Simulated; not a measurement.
Polymorphs of Cu3RhN4

The calculation used DFT PBE, scalar-relativistic, plane waves, PAW. All cells share a 420 eV cutoff and Γ-centred k meshes spaced at most about 0.3 Å⁻¹ (about 0.25 or finer for metals, 2π included). Spin is collinear in cells that carry moments; the others ran without spin or lost their moments.

Energies over the elements count from the elements' standard structures at the same level (N₂ as a molecule), with no fitted energy shifts.

These are static total energies at zero pressure. The comparison covers the computed candidates alone. No dispersion correction is applied, so the spacing and binding between layers, chains or molecules are poorly described (P-4m2), and this can change margins and order among such cells. Another magnetic order may lie lower.

Invented guesses were relaxed alike, and ends that match in structure, energy and magnetic state were merged. ΔE counts from the first row. Coordination counts N atoms around Cu and Rh (those within 1.25 times the shortest such distance or 1.15 times the sum of covalent radii; a plus sign parts nearer from farther groups; the shortest distance is added where it is long for a bond; a slash parts the counts of unlike sites).

| # | reached from | type and space group | atoms | Å³/atom | coordination | ΔE (meV/atom) | gap on mesh (eV) | moments |
| --- | --- | --- | --- | --- | --- | --- | --- | --- |
| 1 | random cell | Immm (No. 71) | 8 | 13.4 | Cu 4/4+4 from 2.7 Å, Rh 4 | 0 | 0.00 | none |
| 2 | random cell | P-4m2 (No. 115) | 8 | 22.7 | Cu 2+2 from 3.5 Å/8+8 from 4.2 Å, Rh 4 | 13 | 0.00 | none |
| 3 | Al3GaN4 type (P-43m) | P-43m (No. 215) | 8 | 11.4 | Cu 4, Rh 4 | 25 | 0.00 | none |
| 4 | random cell | P6/mmm (No. 191) | 8 | 13.9 | Cu 2/12 from 3.0 Å, Rh 12+12 from 3.5 Å | 113 | 0.00 | parallel, 0.5 μB |

The lowest: Space group Immm (No. 71), orthorhombic, a = 3.737 Å, b = 6.283 Å, c = 9.103 Å. Cu on a site of symmetry mm2 has 1 Cu at 2.49 Å, 4 N at 2.68 Å, 2 Rh at 2.78 Å and 4 N at 3.19 Å; Cu on a site of symmetry mmm has 4 N at 1.99 Å and 2 Cu at 2.49 Å; Rh has 4 N at 2.04 Å and 4 Cu at 2.78 Å; N has 1 N at 1.21 Å, 1 Cu at 1.99 Å, 1 Rh at 2.04 Å, 1 N at 2.53 Å, 2 Cu at 2.68 Å, 1 Cu at 2.92 Å, 1 Rh at 2.95 Å, 1 N at 3.08 Å, 2 Cu at 3.19 Å, 1 N at 3.20 Å and 1 N at 3.31 Å. Its energy over the elements is +0.76 eV/atom. It can't be a ground state, since the elements alone are lower. An observed structure of this formula, if there is one, may be missing.

```xyz
8
Lattice="-1.8685 3.1413 4.5515 1.8685 -3.1413 4.5515 1.8685 3.1413 -4.5515" Properties=species:S:1:pos:R:3 pbc="T T T"
Cu    0.0000    0.0000    2.0626
Cu    0.0000    0.0000    7.0403
Cu    0.0000    0.0000    4.5515
Rh    1.8685    0.0000    0.0000
N     0.6060    1.5994    0.0000
N     1.2625    1.5419    4.5515
N     0.6060    4.6832    0.0000
N     1.2625   -1.5419    4.5515
```

The second: Space group P-4m2 (No. 115), tetragonal, a = 4.902 Å, c = 7.546 Å. Around Cu on a site of symmetry 2mm lie 2 Cu at 2.45 Å; Cu on a site of symmetry -4m2 is surrounded by 4 Cu at 2.45 Å; around Rh lie 4 N at 1.92 Å; N has 1 N at 1.13 Å and 1 Rh at 1.92 Å. Counting N atoms around Cu and Rh, the first has Cu 4/4+4 from 2.7 Å, Rh 4 and the second has Cu 2+2 from 3.5 Å/8+8 from 4.2 Å, Rh 4. The first holds N–N pairs (shortest 1.21 Å); the second holds N–N pairs as short as in free N₂ molecules (shortest 1.13 Å). Cells relaxed within their symmetry can be saddle points. Some structure types and database cells were kept out of the candidates from the start, so a known form may be missing.
